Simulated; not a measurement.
CdBr₂ (CdCl2 type), relaxed with r2SCAN+rVV10, was run under altered settings. All numbers are computed, without spin polarisation but where a row says otherwise.

```
Cd Br
1.0
     1.99076    1.14937    6.28369
    -1.99076    1.14937    6.28369
     0.00000   -2.29873    6.28369
Cd Br
1 2
Direct
  0.00000 0.00000 0.00000
  0.25027 0.25027 0.25027
  0.74973 0.74973 0.74973
```

The base run's other keys:
```yaml
kpoints:
  mp_grid: { grid: [4, 4, 4] }
hamiltonian:
  xc: hse06
scf:
  occupations: { method: fixed }
  n_extra_bands: 4
```

It takes 12 iterations with 1701 plane waves at 420 eV and 13 k points, and leaves a mean stress of +1.20 GPa. The gap over this mesh is 4.066 eV.

Outcomes, with energy and stress as changes against the base:
```
                                 setting    outcome  ΔF (meV/atom)  Δ mean stress (GPa)  gap on the mesh (eV)  iterations
                 hamiltonian.xc: lc_wpbe  converged              –                 -1.7                 9.092          16
PBE hybrid, exx coeff 1.0, omega 0.5 1/Å  converged              –                 -1.4                 5.721          23
```
A dash marks a value that wasn't obtained or can't be compared. Stress is positive in compression.

- hamiltonian.xc: lc_wpbe. The mean stress moves by -1.7 GPa and the gap on the mesh by +5.026 eV (to 9.092). It's another functional on the same cell, so totals aren't comparable.
- PBE hybrid, exx coeff 1.0, omega 0.5 1/Å. That is 100 % exact exchange, screened with ω = 0.5 1/Å, against HSE06's 25 % screened at 0.208 1/Å. The mean stress moves by -1.4 GPa and the gap on the mesh by +1.655 eV (to 5.721). Totals of different functionals aren't comparable.

Spin-orbit coupling is left out.

The program warns that its thresholds are loose for a hybrid's stress.

The meshes of the hybrids are coarse, so their gaps aren't converged to the digits shown.

Time and hardware: 3 timed runs behind this (inputs of 3 atoms) needed 67 s to 1.7 min of wall time each, on 4 threads (processor not recorded). Of these: HSE06 single point, 67 s. Launch command: `dft run input.yaml --threads 4 --pin off --max-ram 3686MiB --backend cpu --events-out ev --progress --plain --runs-dir out`. The program was a development build.
